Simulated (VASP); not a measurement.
# GeSe2 (P4_2/nmc) in VASP: relaxation of cell and atoms with PBE

Aim: the relaxation of cell and atoms of GeSe2 with PBE.

Program: VASP 6.6.1. These are calculated values, not measurements. Logs are shortened: lines on timing, memory, paths and dates and some standing lists are left out, and cuts for length are marked.

## Step 1: The structure

Symmetry: P4_2/nmc, No. 137, tetragonal system. The conventional cell has a = 3.850 Å, b = 3.850 Å, c = 11.500 Å, α = 90.00°, β = 90.00°, γ = 90.00°. Ge (site symmetry -4m2) has 4 Se at 2.36 Å as nearest neighbours. Around Se (site symmetry 2mm) lie 2 Ge at 2.36 Å.

The cell was built by a generator and needn't be a form met in nature.

## Step 2: Relaxation of cell and atoms, PBE

INCAR reads:

```
SYSTEM = GeSe2
  PREC = Normal
  ENCUT = 520
  EDIFF = 1E-4
  ISMEAR = 0
  SIGMA = 0.15
  LREAL = .FALSE.
  LASPH = .TRUE.
  NELM = 60
  ALGO = Fast
  ISIF = 3
  LWAVE = .FALSE.
  LCHARG = .FALSE.
  GGA = PE
  IBRION = 2
  NSW = 24
  EDIFFG = -0.08
  KPAR = 2
```

KPOINTS reads:

```
regular mesh
0
G
  4 4 2
  0 0 0
```

POSCAR reads:

```
GeSe2
1.0
    3.8500000000      0.0000000000      0.0000000000
    0.0000000000      3.8500000000      0.0000000000
    0.0000000000      0.0000000000     11.5000000000
Ge Se
2 4
Direct
    0.5000000000      0.5000000000      0.5000000000
    0.0000000000      0.0000000000      0.0000000000
    0.5000000000      0.0000000000      0.3820000000
    0.0000000000      0.5000000000      0.6180000000
    0.5000000000      0.0000000000      0.8820000000
    0.0000000000      0.5000000000      0.1180000000
```

Potentials or basis: VASP PAW PBE potentials, release 64 (Ge_d, Se).

On the command line:

```sh
$ cat potpaw_PBE.64/Ge_d/POTCAR potpaw_PBE.64/Se/POTCAR > POTCAR
$ mpirun -np 2 vasp_std > vasp.out
```

OUTCAR:

```text
SYSTEM = GeSe2
   PREC = Normal
   ENCUT = 520
   EDIFF = 1E-4
   ISMEAR = 0
   LREAL = .FALSE.
   LASPH = .TRUE.
   NELM = 60
   ISIF = 3
   GGA = PE
   IBRION = 2
   NSW = 24
   EDIFFG = -0.08

 ion  position               nearest neighbor table
   1  0.500  0.500  0.500-   3 2.36   4 2.36   3 2.36   4 2.36
   2  0.000  0.000  0.000-   5 2.36   6 2.36   6 2.36   5 2.36
   3  0.500  0.000  0.382-   1 2.36   1 2.36
   4  0.000  0.500  0.618-   1 2.36   1 2.36
   5  0.500  0.000  0.882-   2 2.36   2 2.36
   6  0.000  0.500  0.118-   2 2.36   2 2.36

  LATTYP: Found a simple tetragonal cell.
 ALAT       =     3.8500000000
 C/A-ratio  =     2.9870129870

  Lattice vectors:

 A1 = (   3.8500000000,   0.0000000000,   0.0000000000)
 A2 = (   0.0000000000,   3.8500000000,   0.0000000000)
 A3 = (   0.0000000000,   0.0000000000,  11.5000000000)

Analysis of symmetry for initial positions (statically):
=====================================================================
 Subroutine PRICEL returns:
 Original cell was already a primitive cell.

 Routine SETGRP: Setting up the symmetry group for a
 simple tetragonal supercell.

 Subroutine GETGRP returns: Found 16 space group operations
 (whereof  8 operations were pure point group operations)
 out of a pool of 16 trial point group operations.

The static configuration has the point symmetry D_2d.
 The point group associated with its full space group is D_4h.

Analysis of symmetry for dynamics (positions and initial velocities):
=====================================================================
 Subroutine PRICEL returns:
 Original cell was already a primitive cell.

 Routine SETGRP: Setting up the symmetry group for a
 simple tetragonal supercell.

 Subroutine GETGRP returns: Found 16 space group operations
 (whereof  8 operations were pure point group operations)
 out of a pool of 16 trial point group operations.

The dynamic configuration has the point symmetry D_2d.
 The point group associated with its full space group is D_4h.

 Subroutine INISYM returns: Found 16 space group operations
 (whereof  8 operations are pure point group operations),
 and found     1 'primitive' translations

----------------------------------------------------------------------------------------

                                     Primitive cell

  volume of cell :     170.4588

  direct lattice vectors                    reciprocal lattice vectors
     3.850000000  0.000000000  0.000000000     0.259740260  0.000000000  0.000000000
     0.000000000  3.850000000  0.000000000     0.000000000  0.259740260  0.000000000
     0.000000000  0.000000000 11.500000000     0.000000000  0.000000000  0.086956522

  length of vectors
     3.850000000  3.850000000 11.500000000     0.259740260  0.259740260  0.086956522

  position of ions in fractional coordinates (direct lattice)
     0.500000000  0.500000000  0.500000000
     0.000000000  0.000000000  0.000000000
     0.500000000  0.000000000  0.382000000
     0.000000000  0.500000000  0.618000000
     0.500000000  0.000000000  0.882000000
     0.000000000  0.500000000  0.118000000

  ion indices of the primitive-cell ions
   primitive index   ion index
                 1           1
                 2           2
                 3           3
                 4           4
                 5           5
                 6           6

----------------------------------------------------------------------------------------

 KPOINTS: regular mesh

Automatic generation of k-mesh.
 Grid dimensions read from file:
 generate k-points for:    4    4    2

 Generating k-lattice:

  Cartesian coordinates                     Fractional coordinates (reciprocal lattice)
     0.064935065  0.000000000  0.000000000     0.250000000  0.000000000  0.000000000
     0.000000000  0.064935065  0.000000000     0.000000000  0.250000000  0.000000000
     0.000000000  0.000000000  0.043478261     0.000000000  0.000000000  0.500000000

  Length of vectors
     0.064935065  0.064935065  0.043478261

  Shift w.r.t. Gamma in fractional coordinates (k-lattice)
     0.000000000  0.000000000  0.000000000

 Subroutine IBZKPT returns following result:
 ===========================================

 Found     12 irreducible k-points:

 Following reciprocal coordinates:
            Coordinates               Weight
  0.000000  0.000000  0.000000      1.000000
  0.250000  0.000000  0.000000      4.000000
  0.500000  0.000000  0.000000      2.000000
  0.250000  0.250000  0.000000      4.000000
  0.500000  0.250000  0.000000      4.000000
  0.500000  0.500000  0.000000      1.000000
  0.000000  0.000000  0.500000      1.000000
  0.250000  0.000000  0.500000      4.000000
  0.500000  0.000000  0.500000      2.000000
  0.250000  0.250000  0.500000      4.000000
  0.500000  0.250000  0.500000      4.000000
  0.500000  0.500000  0.500000      1.000000
   k-points           NKPTS =     12   k-points in BZ     NKDIM =     12   number of bands    NBANDS=     31
   number of dos      NEDOS =    301   number of ions     NIONS =      6
   total plane-waves  NPLWV =  36864
   dimension x,y,z NGX =    24 NGY =   24 NGZ =   64
   dimension x,y,z NGXF=    48 NGYF=   48 NGZF=  128
   ions per type =               2   4
   NGX,Y,Z   is equivalent  to a cutoff of  10.36, 10.36,  9.25 a.u.
   NGXF,Y,Z  is equivalent  to a cutoff of  20.73, 20.73, 18.50 a.u.
 SYSTEM =  GeSe2
   PREC   = normal    normal or accurate (medium, high low for compatibility)
   ISTART =      0    job   : 0-new  1-cont  2-samecut
   ICHARG =      2    charge: 1-file 2-atom 10-const
   ISPIN  =      1    spin polarized calculation?
   LNONCOLLINEAR =      F non collinear calculations
   LSORBIT =      F    spin-orbit coupling
   LASPH  =      T    aspherical Exc in radial PAW
   ENCUT  =  520.0 eV  38.22 Ry    6.18 a.u.   7.16  7.16 21.38*2*pi/ulx,y,z
   NELM   =     60;   NELMIN=  2; NELMDL= -5     # of ELM steps
   EDIFF  = 0.1E-03   stopping-criterion for ELM
   LREAL  =      F    real-space projection
   EDIFFG = -.8E-01   stopping-criterion for IOM
   NSW    =     24    number of steps for IOM
   IBRION =      2    ionic relax: 0-MD 1-quasi-New 2-CG
   NFREE  =      1    steps in history (QN), initial steepest desc. (CG)
   ISIF   =      3    stress and relaxation
   ISYM   =      2    0-nonsym 1-usesym 2-fastsym
   POTIM  = 0.5000    time-step for ionic-motion
   TEBEG  =    0.0;   TEEND  =   0.0 temperature during run
   PSTRESS=    0.0 pullay stress
   NELECT =      52.0000    total number of electrons
   NUPDOWN=      -1.0000    fix difference up-down
   EMIN   =  10.00;   EMAX   =-10.00  energy-range for DOS
   EFERMI =   0.00;   METHOD = LEGACY
   ISMEAR =     0;   SIGMA  =   0.15  broadening in eV -4-tet -1-fermi 0-gaus
   EFERMI_NEDOS =   21; number of points for ismear=-14 and -15
   IALGO  =     68    algorithm
   IMIX   =      4    mixing-type and parameters
     AMIX     =   0.40;   BMIX     =  1.00
     AMIX_MAG =   1.60;   BMIX_MAG =  1.00
  volume/ion in A,a.u.               =      28.41       191.72
  Fermi-wavevector in a.u.,A,eV,Ry     =   1.102054  2.082580 16.524587  1.214523
  Thomas-Fermi vector in A             =   2.238491
   LORBIT       =      0    0 simple, 1 ext, 2 COOP (PROOUT), +10 PAW based schemes
   GGA     = PE    functional components
   LHFCALC =     F    Hartree Fock is set to
   AEXX    =    0.0000 exact exchange contribution
   IVDW    =     0    specifies the selected vdW correction
   LEPSILON=     F    determine dielectric tensor
   LRPA    =     F    only Hartree local field effects (RPA)
 conjugate gradient relaxation of ions
 non-spin polarized calculation
 RMM-DIIS sequential band-by-band and
 Gauss-broadening in eV      SIGMA  =   0.15
  energy-cutoff  :      520.00
  volume of cell :      170.46
 maximum number of plane-waves:      4648
   NGX = 15   NGY = 15   NGZ = 43

--------------------------------------- Ionic step        1  -------------------------------------------

 number of electron      52.0000057 magnetization

 Free energy of the ion-electron system (eV)
  ---------------------------------------------------
  ext. energy  EPLUGINS =         0.00000000
  ---------------------------------------------------
  free energy    TOTEN  =       -23.66197523 eV

  energy without entropy =      -23.64972842  energy(sigma->0) =      -23.65585183

------------------------ aborting loop because EDIFF is reached ----------------------------------------

  FORCE on cell =-STRESS in cart. coord.  units (eV):
  Direction    XX          YY          ZZ          XY          YZ          ZX
  --------------------------------------------------------------------------------------
  -------------------------------------------------------------------------------------
  Total        1.5994017      1.5994017      8.5230090      0.0000000      0.0000000      0.0000000
  in kB       15.0331098     15.0331098     80.1095387      0.0000000      0.0000000      0.0000000
  external PRESSURE =      36.7252527 kB  Pullay stress =       0.0000000 kB
[... 305 lines left out ...]
  energy  without entropy=      -24.1657412674  energy(sigma->0) =      -24.17169787

--------------------------------------- Ionic step        9  -------------------------------------------

 number of electron      52.0000048 magnetization

 Free energy of the ion-electron system (eV)
  ---------------------------------------------------
  ext. energy  EPLUGINS =         0.00000000
  ---------------------------------------------------
  free energy    TOTEN  =       -24.18016620 eV

  energy without entropy =      -24.16860426  energy(sigma->0) =      -24.17438523

 E-fermi :   2.3712     XC(G=0):  -8.5647

 val. band max:        2.3088121993   @ k =   0.0000   0.0000   0.0000
 cond. band min:       2.7803633460   @ k =   0.2500   0.0000   0.5000
 fundamental gap:      0.4715511468
 Fermi energy:         2.3711508818

 k-point     1 :       0.0000    0.0000    0.0000
  band No.  band energies     occupation
      1     -23.0396      2.00000
      2     -23.0396      2.00000
      3     -23.0396      2.00000
      4     -23.0396      2.00000
      5     -23.0368      2.00000
      6     -23.0368      2.00000
[... 430 lines left out ...]
  FREE ENERGIE OF THE ION-ELECTRON SYSTEM (eV)
  ---------------------------------------------------
  free  energy   TOTEN  =       -24.1801662028 eV

  energy  without entropy=      -24.1686042595  energy(sigma->0) =      -24.17438523

 reached required accuracy - stopping structural energy minimisation
```

Wall time 66 s (2 MPI ranks of AMD EPYC 9R45 (Zen 5), shared host); peak memory 0.19 GiB.

What came out:

```
Free energy                            : -24.1802 eV
Relaxed volume                         : 28.76 Å³/atom
Relaxed cell                           : a = 3.755 Å, b = 3.755 Å, c = 12.235 Å, α = 90.00°, β = 90.00°, γ = 90.00°
Space group after relaxing (to 0.05 Å) : P4_2/nmc (No. 137)
Energy gained by relaxing              : 86.4 meV/atom
Ionic steps                            : 9
Pressure after relaxing                : 0.3 GPa
Largest force after relaxing           : 0.044 eV/Å
Band gap on the k mesh                 : none (metal or under the smearing width)
```

Forces on the atoms (eV/Å):
```
Ge   0.000  0.000  0.000
Ge   0.000  0.000  0.000
Se   0.000  0.000 -0.044
Se   0.000  0.000  0.044
Se   0.000  0.000 -0.044
Se   0.000  0.000  0.044
```

Step by step:
| step | energy change (eV) | largest force (eV/Å) | pressure (GPa) | volume (Å³) |
| --- | --- | --- | --- | --- |
| 1 | 0.0000 | 1.6153 | 3.67 | 170.46 |
| 2 | -0.3505 | 0.3549 | -3.11 | 186.85 |
| 3 | -0.4064 | 0.1266 | -1.51 | 182.32 |
| 4 | -0.4980 | 0.0098 | -0.98 | 177.09 |
| 5 | -0.5146 | 0.0727 | -0.60 | 174.55 |
| 6 | -0.5157 | 0.1037 | 0.26 | 173.57 |
| 7 | -0.5154 | 0.0805 | -1.01 | 174.19 |
| 8 | -0.5157 | 0.0992 | -0.27 | 173.88 |
| 9 | -0.5182 | 0.0440 | 0.30 | 172.53 |

Final structure:
```cif
data_structure
_symmetry_space_group_name_H-M 'P 1'
_symmetry_Int_Tables_number 1
_cell_length_a 3.7552
_cell_length_b 3.7552
_cell_length_c 12.2352
_cell_angle_alpha 90.000
_cell_angle_beta 90.000
_cell_angle_gamma 90.000
_cell_volume 172.53
loop_
_atom_site_label
_atom_site_type_symbol
_atom_site_fract_x
_atom_site_fract_y
_atom_site_fract_z
_atom_site_occupancy
Ge1 Ge 0.50000 0.50000 0.50000 1
Ge2 Ge 0.00000 0.00000 0.00000 1
Se1 Se 0.50000 0.00000 0.37544 1
Se2 Se 0.00000 0.50000 0.62456 1
Se3 Se 0.50000 0.00000 0.87544 1
Se4 Se 0.00000 0.50000 0.12456 1
```

Caveat: the k mesh is coarse (spacing up to 0.41 Å⁻¹), so the values aren't converged; this functional lacks dispersion, which binds the layers, so the pressure and a relaxed spacing across them are unreliable; the relaxation stopped at a loose force limit of 0.08 eV/Å, so its end isn't a converged minimum.
